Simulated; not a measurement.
BaCu: the effect of functional

The system is BaCu.

```
Ba Cu
1.0
     0.00000    2.98757    2.98757
     2.98757    0.00000    2.98757
     2.98757    2.98757    0.00000
Ba Cu
1 1
Cartesian
  0.0000 0.0000 0.0000
  2.9876 2.9876 2.9876
```

The cell was built by a generator and needn't be a form met in nature.

Alike in all runs:

| Item | Value |
| --- | --- |
| Program | unnamed code |
| Task | band structure |
| Potentials or basis | built-in PAW |
| Cutoff | 420 eV (not typed: the program's choice for these potentials) |
| k mesh | 8 × 8 × 8 |
| Occupations | fermi-dirac, width 0.05 eV |
| Spin | no spin polarisation |

| functional | pressure (GPa) |
| --- | --- |
| LDA | ? |
| PBE | 10.8 |
| PBEsol | 7.8 |
| RPBE | 12.7 |
| revPBE | 12.2 |

Q: What does the run with functional LDA give?

A: Pressure 6.0 GPa.

Caveats: the PAW data sets come from PBE, with cores solved anew for the run's functional, which leaves a small shift of forces and pressure (some runs).

Time and hardware: 5 timed runs behind this (inputs of 2 atoms) took 2.7 to 3.8 s of wall time each (median 2.8 s), on 2 threads of Arm Neoverse V1. The hosts were shared with other jobs. The program was a development build.
